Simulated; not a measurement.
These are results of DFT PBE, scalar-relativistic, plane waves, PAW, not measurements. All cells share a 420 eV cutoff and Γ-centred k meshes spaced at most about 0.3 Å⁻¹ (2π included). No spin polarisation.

Temperature and zero-point effects are left out.

Two relaxed structures of Be₃Te₂O:

A.

```xyz
6
Lattice="6.1893 0.0000 0.0000 -3.0947 5.3601 0.0000 0.0000 0.0000 5.6859" Properties=species:S:1:pos:R:3 pbc="T T T"
Be    4.6386    0.0000    0.0000
Be   -2.3193    4.0172    0.0000
Be    0.7754    1.3430    0.0000
Te    0.0000    3.5734    0.0000
Te    3.0947    1.7867    0.0000
O     0.0000    0.0000    0.0000
```

B.

```xyz
12
Lattice="5.4647 -3.0436 0.0000 5.4647 3.0436 0.0000 0.0000 0.0000 5.8117" Properties=species:S:1:pos:R:3 pbc="T T T"
Be    6.8192   -1.3420    5.3627
Be    4.1102   -1.3420    5.3627
Be    5.4647    2.4765    4.7289
Be    6.8192    1.3420    2.4568
Be    4.1102    1.3420    2.4568
Be    5.4647   -2.4765    1.8231
Te    3.7353    1.0720    0.0399
Te    3.7353   -1.0720    2.9458
Te    7.1941    1.0720    0.0399
Te    7.1941   -1.0720    2.9458
O     5.4647   -2.1976    5.7949
O     5.4647    2.1976    2.8890
```

Task: Which would you expect to be lower, and how large is the difference?

Result: A is lower, by 6 meV/atom. A has space group P-62m (No. 189), 31.4 Å³/atom and a gap of 2.31 eV on its mesh; B has space group Cmc2_1 (No. 36), 16.1 Å³/atom and a gap of 1.47 eV. Counting O or Te atoms around Be (for each partner element, those within 1.25 times its shortest distance or 1.15 times the sum of covalent radii, where it is the nearest in units of that sum or under 1.3), A has Be 3 and B has Be 4. In A, Be is surrounded by 1 O at 1.55 Å and 2 Te at 2.36 Å; around Te lie 3 Be at 2.36 Å; around O lie 3 Be at 1.55 Å. In B, Be on a site of symmetry 1 has 1 O at 1.66 Å and 3 Te at 2.46–2.51 Å; Te has 4 Be at 2.46–2.51 Å; O is surrounded by 2 Be at 1.66 Å and 2 Be at 1.77–1.86 Å; 1 more site not described. Both come from invented guesses. The lowest form computed isn't among them: it has space group Cm (No. 8), 18.6 Å³/atom and lies 88 meV/atom below the best shown.

No dispersion correction is applied, so the spacing and binding between layers, chains or molecules are poorly described (P-62m), and this can change margins and order among such cells. Spin–orbit coupling, which can matter for Te, is left out. Kohn–Sham gaps at this level usually fall short of measured ones. The missing spin–orbit coupling can work the other way here. Cells relaxed within their symmetry can be saddle points. Some types were kept out of the candidates beforehand, so the set may lack a known form.
